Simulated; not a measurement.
Method: DFT PBE, scalar-relativistic, plane waves, PAW. Settings: cutoff 420 eV, Γ-centred meshes spaced at most about 0.3 Å⁻¹, and about 0.25 Å⁻¹ or finer for metals (2π included), Gaussian smearing. No spin polarisation.

These are static total energies at zero pressure.

Two relaxed structures of CaTa2:

A. Space group Fd-3m (No. 227), cubic, a = 8.201 Å. Around Ca lie 12 Ta at 3.40 Å and 4 Ca at 3.55 Å; Ta has 6 Ta at 2.90 Å and 6 Ca at 3.40 Å.

B. Space group P6/mmm (No. 191), hexagonal, a = 4.961 Å, c = 3.023 Å. Ca is surrounded by 2 Ca at 3.02 Å and 12 Ta at 3.24 Å; Ta has 5 Ta at 2.86–3.02 Å and 6 Ca at 3.24 Å.

Task: Which form is favoured at zero pressure, and by what margin per atom?

Result: A is lower, by 94 meV/atom. A has the cubic Laves (C15) type, space group Fd-3m (No. 227), 23.0 Å³/atom and no gap on its mesh; B has space group P6/mmm (No. 191), 21.5 Å³/atom and no gap. Counting all near atoms (those within 1.25 times the shortest distance at each site; a plus sign parts nearer from farther groups), A has Ca 16, Ta 6+6 and B has Ca 14, Ta 11. The lower one is the more open, so pressure narrows the difference. Even the lower one lies +0.56 eV/atom against the reference forms of the elements (uncorrected), so neither is stable at this level. Both come from invented guesses. The lowest form computed isn't among them: it has the MoSi2 (C11b) type, space group I4/mmm (No. 139), 23.5 Å³/atom and lies 47 meV/atom below the best shown.

Spin–orbit coupling, which can matter for Ta, is left out. Cells relaxed within their symmetry can be saddle points. Some structure types and database cells were kept out of the candidates from the start, so a known form may be missing.
